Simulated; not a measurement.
The calculation used DFT PBE, scalar-relativistic, plane waves, PAW. All cells share a 420 eV cutoff and Γ-centred k meshes spaced at most about 0.3 Å⁻¹ (about 0.25 or finer for metals, 2π included). No spin polarisation.

Temperature and zero-point effects are left out.

**Question.** Order these relaxed structures of Ir2Se2S by energy, lowest first, with the energy over the lowest of them.
A.

```
CELL_PARAMETERS angstrom
3.46008 0.00000 0.00000
-1.73004 2.99652 0.00000
0.00000 0.00000 8.73994
ATOMIC_POSITIONS crystal
Ir 0.66667 0.33333 0.39756
Ir 0.33333 0.66667 0.60244
Se 0.66667 0.33333 0.76950
Se 0.33333 0.66667 0.23050
S 0.00000 0.00000 0.00000
```

B.

```
CELL_PARAMETERS angstrom
3.74070 0.00000 0.00000
-1.87035 3.23954 0.00000
0.00000 0.00000 8.63748
ATOMIC_POSITIONS crystal
Ir 0.66667 0.33333 0.50000
Ir 0.33333 0.66667 0.00000
Se 0.00000 0.00000 0.66197
Se 0.00000 0.00000 0.33803
S 0.66667 0.33333 0.00000
```

C.

```
CELL_PARAMETERS angstrom
2.06578 1.19268 7.42569
-2.06578 1.19268 7.42569
0.00000 -2.38536 7.42569
ATOMIC_POSITIONS crystal
Ir 0.80562 0.80562 0.80562
Ir 0.19438 0.19438 0.19438
Se 0.70176 0.70176 0.70176
Se 0.29824 0.29824 0.29824
S 0.50000 0.50000 0.50000
```

**Answer.** B (0 meV/atom), C (13 meV/atom), A (51 meV/atom). Forms: B P-6m2; C R-3m; A P-3m1. Counting S or Se atoms around Ir (for each partner element, those within 1.25 times its shortest distance or 1.15 times the sum of covalent radii, where it is the nearest in units of that sum or under 1.3; a slash parts the counts of unlike sites): B has Ir 3/6; C has Ir 4; A has Ir 3. All come from invented guesses. The lowest form computed isn't among them: it has space group Cc (No. 9), 20.9 Å³/atom and lies 0.37 eV/atom below the best shown. Even the lowest of the cells shown lies +0.27 eV/atom against the elements.

For metals, differences of a few meV/atom aren't resolved. Weakly bound directions are ill-defined at this level, which has no dispersion term (P-6m2), and this can change margins and order among such cells. These runs have no spin–orbit coupling, which can matter for Ir. Cells relaxed within their symmetry can be saddle points. Some structure types and database cells were kept out of the candidates from the start, so a known form may be missing.
